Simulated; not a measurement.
**Relaxing CdSi₃**

The calculation used an electronic-structure code, DFT PBE, scalar-relativistic, plane waves, PAW. Cutoff 420 eV, Γ-centred k mesh, Gaussian smearing, no spin polarisation in the final step.

This is the end of a relaxation of cell and atoms.

```yaml
crystal:
  lattice:
    - [0.00000, 3.27219, 3.27219]
    - [3.27219, 0.00000, 3.27219]
    - [3.27219, 3.27219, 0.00000]
  atoms:
    - { symbol: Cd, position: [0.00000, 0.00000, 0.00000] }
    - { symbol: Si, position: [0.50000, 0.50000, 0.50000] }
    - { symbol: Si, position: [0.25000, 0.25000, 0.25000] }
    - { symbol: Si, position: [0.75000, 0.75000, 0.75000] }
```

The zero of energy is the elements' standard structures at the same level; no fitted shifts are applied.

(1) What space group does it have?

(2) How far does it lie from the elements in energy?

(3) Is it a metal?

## Answers

(1) Fm-3m (No. 225). Conventional cell: a = 6.544 Å. Cd is coordinated by 8 Si at 2.83 Å and 6 Si at 3.27 Å; Si on Wyckoff site b (1 atom of the primitive cell) has 8 Si at 2.83 Å and 6 Cd at 3.27 Å; around Si on Wyckoff site c (2 atoms of the primitive cell) lie 4 Cd at 2.83 Å, 4 Si at 2.83 Å and 6 Si at 3.27 Å.

(2) 0.62 eV/atom.

(3) Yes, bands cross the Fermi level on the 12×12×12 mesh.

The final run used a 12×12×12 mesh on its 4-atom cell and 0.10 eV smearing. For metals, differences of a few meV/atom aren't resolved. The cell came from a trial start, so CdSi₃ may not exist in this structure.

Cost: 3 runs of about 0.28 core-minutes in all, on Intel Xeon 6975P-C (Granite Rapids) (shared hosts).